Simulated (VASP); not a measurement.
GaSb: single point with PBEsol

**What was measured.**

A printed reference work, data compilation reports, for a bulk crystal of GaSb at 4.2 K: band gap 0.811 eV (direct).

GaSb:

```
CELL_PARAMETERS angstrom
0.00000 3.06588 3.06588
3.06588 0.00000 3.06588
3.06588 3.06588 0.00000
ATOMIC_POSITIONS crystal
Ga 0.00000 0.00000 0.00000
Sb 0.25000 0.25000 0.25000
```

```
Program             : VASP 6.6.1
Task                : single point
Functional          : PBEsol
Potentials or basis : VASP PAW PBE potentials, release 64 (Ga_d, Sb)
Cutoff              : 500 eV
k mesh              : 6 × 6 × 6
Occupations         : fermi-dirac, width 0.02 eV
Spin                : no spin polarisation
```

```yaml
Pressure: -0.3 GPa
Band_gap_on_the_k_mesh: zero (filled and empty bands touch)
```

Levels at points of the mesh, in eV from the Fermi level:
```csv
k point,band 5,band 6,band 7,band 8,band 9,band 10,band 11,band 12,band 13,band 14
"(0.00, 0.00, 0.00)",-14.96,-11.47,-0.07,-0.01,-0.01,-0.01,2.74,2.74,2.74,5.60
"(0.50, 0.00, 0.00)",-14.95,-9.86,-6.38,-1.16,-1.16,0.32,3.70,3.70,6.30,9.19
"(0.50, 0.50, 0.00)",-14.95,-9.04,-6.82,-2.58,-2.58,0.83,1.15,8.60,8.60,9.91
```

It took 11 s on 1 thread of Intel Xeon 8481C, on a shared host, peak memory 0.17 GiB.

A measured gap of GaSb is 0.811 eV (direct; 4.2 K; a printed reference work, data compilation); the calculated 0.00 eV misses it by -0.81 eV. Spin-orbit coupling on Ga, Sb is left out. The value is that of PBEsol on a finite k mesh, which can miss the band edges, without temperature or zero-point motion. Semilocal functionals fall short of measured gaps as a rule.

Caveat: semilocal functionals underestimate gaps, and a narrow one can read as zero; the PAW data sets were made with another functional, which shifts forces and pressure a little; spin-orbit coupling is left out, which moves the levels of the heavy elements.
